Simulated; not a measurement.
AlP in the wurtzite structure, relaxed with r2SCAN. The symmetry is P6_3mc (No. 186, hexagonal); conventional cell a = 3.867 Å, c = 6.352 Å, 20.56 Å³ an atom. Around Al lie 4 P at 2.37–2.38 Å; around P lie 4 Al at 2.37–2.38 Å.

The axes x, y and z are those of this cell:
```
Al P
1.0
     3.86657    0.00000    0.00000
    -1.93328    3.34855    0.00000
     0.00000    0.00000    6.35211
Al P
2 2
Direct
  0.33333 0.66667 0.00016
  0.66667 0.33333 0.50016
  0.33333 0.66667 0.37484
  0.66667 0.33333 0.87484
```

Unstrained: PBE gives an indirect gap of 1.951 eV, from Γ to M; the least direct gap is 2.409 eV at Γ. r2SCAN gives an indirect gap of 2.300 eV, from Γ to M; the least direct gap is 2.912 eV at Γ. HSE06 gives an indirect gap of 2.668 eV, from Γ to M; the least direct gap is 3.226 eV at Γ. Meshes: PBE 12×12×4, r2SCAN 12×12×4, HSE06 6×6×4. Strains are changes of length per length. After each strain the atoms were relaxed again with r2SCAN within the symmetry that the strain leaves, so tilts or polar shifts that break it weren't tested; points keep the names that they have in the unstrained zone. No spin polarisation and no zero-point or thermal motion; the cell was built from a prototype and may be hypothetical.

Question: For epitaxial +4.0 % in the xy plane, how far does the free direction move, and what happens to the gap?

Answer: The normal strain at zero normal stress is -1.73 %, 0.43 of the in-plane strain with the sign turned. PBE: the gap goes from 1.951 to 1.522 eV (-0.429 eV); it turns from indirect (Γ → M) to direct (Γ); with r2SCAN the top three valence levels at Γ, grouped 2+1 from the top over 126 meV, become 1+2 over 241 meV. r2SCAN: the gap goes from 2.300 to 1.920 eV (-0.380 eV). HSE06: the gap goes from 2.668 to 2.288 eV (-0.380 eV); it turns from indirect (Γ → M) to direct (Γ).

Question: Estimate what epitaxial +3.0 % in the xy plane, free normal strain -1.33 % does to the gap.

Answer: PBE: the gap goes from 1.951 to 1.703 eV (-0.248 eV); with r2SCAN the top three valence levels at Γ, grouped 2+1 from the top over 126 meV, become 1+2 over 173 meV. r2SCAN: the gap goes from 2.300 to 2.029 eV (-0.271 eV). HSE06: the gap goes from 2.668 to 2.414 eV (-0.254 eV). The r2SCAN energy rises by 22.5 meV an atom.

Question: For epitaxial -2.0 % in the xy plane, how far does the free direction move, and what happens to the gap?

Answer: The normal strain at zero normal stress is +1.00 %, 0.50 of the in-plane strain with the sign turned. PBE: the gap goes from 1.951 to 1.901 eV (-0.050 eV); the edges go from Γ → M to Γ → (0, -1/2, 0.370). r2SCAN: the gap goes from 2.300 to 2.270 eV (-0.030 eV); the edges move from Γ → M to Γ → K. HSE06: the gap goes from 2.668 to 2.634 eV (-0.034 eV); the edges go from Γ → M to Γ → (0, -1/2, 0.370).

Question: Estimate what epitaxial +2.0 % in the xy plane, free normal strain -0.92 % does to the gap.

Answer: PBE: the gap goes from 1.951 to 1.815 eV (-0.136 eV); with r2SCAN the top three valence levels at Γ, grouped 2+1 from the top over 126 meV, become 1+2 over 89 meV. r2SCAN: the gap goes from 2.300 to 2.150 eV (-0.150 eV). HSE06: the gap goes from 2.668 to 2.532 eV (-0.136 eV). The r2SCAN energy rises by 10.2 meV an atom.

Question: Apply epitaxial +1.0 % in the xy plane, free normal strain -0.45 %. How far does the gap move, against the unstrained cell?

Answer: PBE: the gap goes from 1.951 to 1.927 eV (-0.024 eV); with r2SCAN the top three valence levels at Γ, grouped 2+1 from the top over 126 meV, become 2+1 over 11 meV. r2SCAN: the gap goes from 2.300 to 2.272 eV (-0.028 eV). HSE06: the gap goes from 2.668 to 2.641 eV (-0.027 eV). The r2SCAN energy rises by 2.6 meV an atom.

Question: For epitaxial -4.0 % in the xy plane, how far does the free direction move, and what happens to the gap?

Answer: The normal strain at zero normal stress is +2.05 %, 0.51 of the in-plane strain with the sign turned. PBE: the gap goes from 1.951 to 1.663 eV (-0.288 eV); the edges go from Γ → M to Γ → (0, 1/2, 0.367). r2SCAN: the gap goes from 2.300 to 1.967 eV (-0.333 eV); the edges move from Γ → M to Γ → K. HSE06: the gap goes from 2.668 to 2.366 eV (-0.302 eV); the edges move from Γ → M to Γ → K.

Question: For epitaxial -1.0 % in the xy plane, how far does the free direction move, and what happens to the gap?

Answer: The normal strain at zero normal stress is +0.50 %, 0.50 of the in-plane strain with the sign turned. PBE: the gap goes from 1.951 to 1.969 eV (+0.018 eV); with r2SCAN the top three valence levels at Γ, grouped 2+1 from the top over 126 meV, become 2+1 over 263 meV. r2SCAN: the gap goes from 2.300 to 2.322 eV (+0.022 eV). HSE06: the gap goes from 2.668 to 2.690 eV (+0.022 eV).

Question: For epitaxial -3.0 % in the xy plane, how far does the free direction move, and what happens to the gap?

Answer: The normal strain at zero normal stress is +1.50 %, 0.50 of the in-plane strain with the sign turned. PBE: the gap goes from 1.951 to 1.791 eV (-0.160 eV); the edges go from Γ → M to Γ → (0, 1/2, 0.367). r2SCAN: the gap goes from 2.300 to 2.126 eV (-0.174 eV); the edges move from Γ → M to Γ → K. HSE06: the gap goes from 2.668 to 2.521 eV (-0.147 eV); the edges go from Γ → M to Γ → (0, 1/2, 0.367).

The meshes of the hybrids are coarse, so their gaps aren't converged to the digits shown.

The splittings at Γ are without spin-orbit coupling, which regroups them where it is of like size.

Wall-clock times with 4 atoms in the input: PBE single point (9 runs), 2.6 to 3.2 s each on 2 threads; r2SCAN single point (9 runs), 5.6 to 7.4 s each on 2 threads; HSE06 single point (9 runs), 24 to 34 s each on one NVIDIA H100 GPU, with 2 threads. They ran on 2 threads of AMD EPYC 7R13 (Zen 3), plus one NVIDIA H100 GPU for 9 of the runs. This isn't a like-for-like benchmark. The hosts were shared, and the program was a development build.
